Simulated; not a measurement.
**SiO2 (1T monolayer) under strain**

SiO2 as a 1T monolayer, relaxed with r2SCAN. The sheet's in-plane cell has a = 2.672 Å, b = 2.672 Å (γ = 120.0°), and its outermost atoms lie 1.81 Å apart along the normal. Si is surrounded by 6 O at 1.79 Å; O is surrounded by 3 Si at 1.79 Å.

The axes x, y and z are those of this cell:
```
Si O
1.0
     2.67239    0.00000    0.00000
    -1.33620    2.31436    0.00000
     0.00000    0.00000   27.82884
Si O
1 2
Cartesian
  0.0000 0.0000 9.0000
  0.0000 1.5429 9.9027
  1.3362 0.7715 8.0973
```
Two periodic directions, a and b.

Unstrained: PBE gives an indirect gap of 6.951 eV, from Γ–K (0.45 of the way from Γ) to Γ; the least direct gap is 7.575 eV at Γ. With r2SCAN the valence top lies at Γ–K (0.45 of the way from Γ) and the conduction bottom at Γ, 7.907 eV higher; the smallest vertical gap, at Γ, is 8.517 eV. HSE06 gives an indirect gap of 8.899 eV, from Γ–K (0.45 of the way from Γ) to Γ; the least direct gap is 9.522 eV at Γ. Meshes: PBE 12×12×1, r2SCAN 12×12×1, HSE06 9×9×1. Strains are changes of length per length, and xy shears are angles. After each strain the atoms were relaxed again with r2SCAN within the symmetry that the strain leaves, so tilts or polar shifts that break it weren't tested; points keep the names that they have in the unstrained zone. These are computed values for a spin-unpolarised cell that may be hypothetical; none is a measurement.

Changes of the least gap in eV (an overlap counts as a negative gap):
```tsv
strain	area change (%)	space group	PBE	r2SCAN	HSE06	energy rise, r2SCAN (meV/atom)
uniaxial +1.5 % along x	+1.5	–	-0.266	-0.280	-0.264	3.5
in-plane biaxial -2.0 %	-4.0	–	+0.627	+0.661	+0.589	16.4
xy shear, engineering strain (angle) +1.0 %	0.0	–	-0.013	-0.013	-0.014	0.6
in-plane biaxial +0.5 %	+1.0	–	-0.162	-0.171	-0.158	1.0
```

Uniaxial +1.5 % along x, other directions held. HSE06: the gap goes from 8.899 to 8.635 eV (-0.264 eV); the edges go from Γ–K (0.45) → Γ to Γ–K (0.47) → Γ. Stress change with r2SCAN, compression positive: xx -3.54, yy -0.81 N/m.

In-plane biaxial -2.0 %. HSE06: the gap goes from 8.899 to 9.488 eV (+0.589 eV); the edges go from Γ–K (0.45) → Γ to Γ–K (0.47) → Γ. Stress change with r2SCAN, compression positive: xx +6.67, yy +6.67 N/m.

Xy shear, engineering strain (angle) +1.0 %. HSE06: the gap goes from 8.899 to 8.885 eV (-0.014 eV); the edges go from Γ–K (0.45) → Γ to (0.151, 0.156, 0) → Γ. Stress change with r2SCAN, compression positive: xx +0.02, yy +0.02, xy -0.97 N/m.

In-plane biaxial +0.5 %. HSE06: the gap goes from 8.899 to 8.741 eV (-0.158 eV). Stress change with r2SCAN, compression positive: xx -1.49, yy -1.49 N/m. For HSE06, dE_g/d ln A = -15.9 eV over this step.

Where an edge lies off the special points, it is a point of the mesh or the k point where a search put PBE's edge or least direct gap, reused for the other functionals, whose own edges may lie a little apart.

Coordinates of k points refer to the reciprocal vectors of the primitive cell of the runs.

The meshes of the hybrids are coarse, so their gaps aren't converged to the digits shown.

For some runs the program warns that the potential is rough where the density is thin, which bears on empty states near the vacuum.

Wall-clock times with 3 atoms in the input: PBE single point (5 runs), 0.55 to 1.6 s each; r2SCAN single point (5 runs), 1.4 to 3.8 s each; HSE06 single point (5 runs), 23 to 74 s each. They ran on 4 threads of AMD EPYC 9R45 (Zen 5). Launch command: `dft run input.yaml --threads 4 --pin off --max-ram 5529MiB --backend cpu --events-out ev --progress --plain --runs-dir out`. Each time covers all that its run computed. The hosts were shared with other jobs. The program was a development build.
